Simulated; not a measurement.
Computed with DFT PBE, scalar-relativistic, plane waves, PAW. Settings: cutoff 420 eV, Γ-centred meshes spaced at most about 0.3 Å⁻¹, and about 0.25 Å⁻¹ or finer for metals (2π included), Gaussian smearing. No spin polarisation.

Temperature and zero-point effects are left out.

Question: Which of these relaxed structures of Ti₂Al₃N₅ is the lowest in energy?
A.

```
Ti Al N
1.0
    -1.46197    1.46197   10.47075
     1.46197   -1.46197   10.47075
     1.46197    1.46197  -10.47075
Ti Al N
2 3 5
Direct
  0.79842 0.79842 0.00000
  0.20158 0.20158 0.00000
  0.40365 0.40365 0.00000
  0.00000 0.00000 0.00000
  0.59635 0.59635 0.00000
  0.90389 0.90389 0.00000
  0.50000 0.50000 0.00000
  0.09611 0.09611 0.00000
  0.69445 0.69445 0.00000
  0.30555 0.30555 0.00000
```

B.

```
Ti Al N
1.0
    -1.46488    1.46488   10.50950
     1.46488   -1.46488   10.50950
     1.46488    1.46488  -10.50950
Ti Al N
2 3 5
Direct
  0.89990 0.89990 0.00000
  0.10010 0.10010 0.00000
  0.50000 0.50000 0.00000
  0.70146 0.70146 0.00000
  0.29854 0.29854 0.00000
  0.00000 0.00000 0.00000
  0.60105 0.60105 0.00000
  0.20287 0.20287 0.00000
  0.79712 0.79712 0.00000
  0.39895 0.39895 0.00000
```

C.

```
Ti Al N
1.0
     1.45617    0.84072   12.17068
    -1.45617    0.84072   12.17068
     0.00000   -1.68144   12.17068
Ti Al N
2 3 5
Direct
  0.09941 0.09941 0.09941
  0.90059 0.90059 0.90059
  0.69893 0.69893 0.69893
  0.30107 0.30107 0.30107
  0.50000 0.50000 0.50000
  0.39670 0.39670 0.39670
  0.00000 0.00000 0.00000
  0.60330 0.60330 0.60330
  0.19793 0.19793 0.19793
  0.80207 0.80207 0.80207
```

Answer: A. The next of these, C, lies 53 meV/atom higher. Forms: A I4/mmm; C R-3m; B I4/mmm. Counting N atoms around Al and Ti (those within 1.25 times the shortest such distance or 1.15 times the sum of covalent radii, 1.27 where that leaves under three): A has Ti 6, Al 6; C has Ti 6, Al 6; B has Ti 6, Al 6. All come from invented guesses.

Cells relaxed within their symmetry can be saddle points. Some candidate types were left out of the draw beforehand, so a known form may be missing.
